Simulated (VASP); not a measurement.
A run of VASP 6.6.1 is set up as follows.

The input INCAR:

```
SYSTEM = Pd
ALGO     = Normal         ! electronic algorithm
EDIFF    = 1E-6           ! SCF threshold, eV
ENCUT    = 520            ! plane-wave cutoff, eV
GGA      = PE             ! functional
ISIF     = 2              ! what is computed and relaxed
ISMEAR   = 0              ! smearing method
LASPH    = .TRUE.         ! aspherical terms in the spheres
LCHARG   = .FALSE.        ! write CHGCAR
LREAL    = .FALSE.        ! projectors in reciprocal space
LWAVE    = .FALSE.        ! write WAVECAR
NBANDS   = 28             ! bands
NELM     = 100            ! most SCF steps
PREC     = Accurate       ! precision mode
SIGMA    = 0.1            ! smearing width, eV
```

Contents of KPOINTS:

```
k-points
0
G
  6 4 6
  0 0 0
```

POSCAR

```
Pd
1.0
    3.8372670304      0.0000000000      0.0000000000
    0.0000000000      6.3615083871      0.0000000000
    0.0000000000      0.0000000000      2.8611839450
Pd
4
Direct
    0.0205000000      0.2500000000      0.6348000000
    0.9795000000      0.7500000000      0.3652000000
    0.4795000000      0.7500000000      0.1348000000
    0.5205000000      0.2500000000      0.8652000000
```

Potentials or basis: VASP PAW PBE potentials, release 64 (Pd).

Run with:

```sh
$ cat potpaw_PBE.64/Pd/POTCAR > POTCAR
$ mpirun -np 1 vasp_std > vasp.out
```

Q: Estimate the band gap on the k mesh.

A: None (metal or under the smearing width).

Q: Estimate the largest force.

A: 5.844 eV/Å.

Q: Estimate the pressure.

A: 57.4 GPa.

Forces in eV/Å, atoms in the order of the input:
```
Pd  -0.011  0.000 -5.844
Pd   0.011  0.000  5.844
Pd   0.011  0.000 -5.844
Pd  -0.011  0.000  5.844
```

Caveat: the k mesh is coarse (spacing up to 0.37 Å⁻¹), so the values aren't converged; the pressure on the cell as given is tens of GPa; forces of over 1 eV/Å show positions far from the minimum, so gaps and moduli don't describe the material at rest.

The PBE single point behind this (4 atoms in its input) took 52 s of wall time on one MPI rank of Intel Xeon Platinum 8488C (Sapphire Rapids). The host was shared with other jobs, which can slow a run.
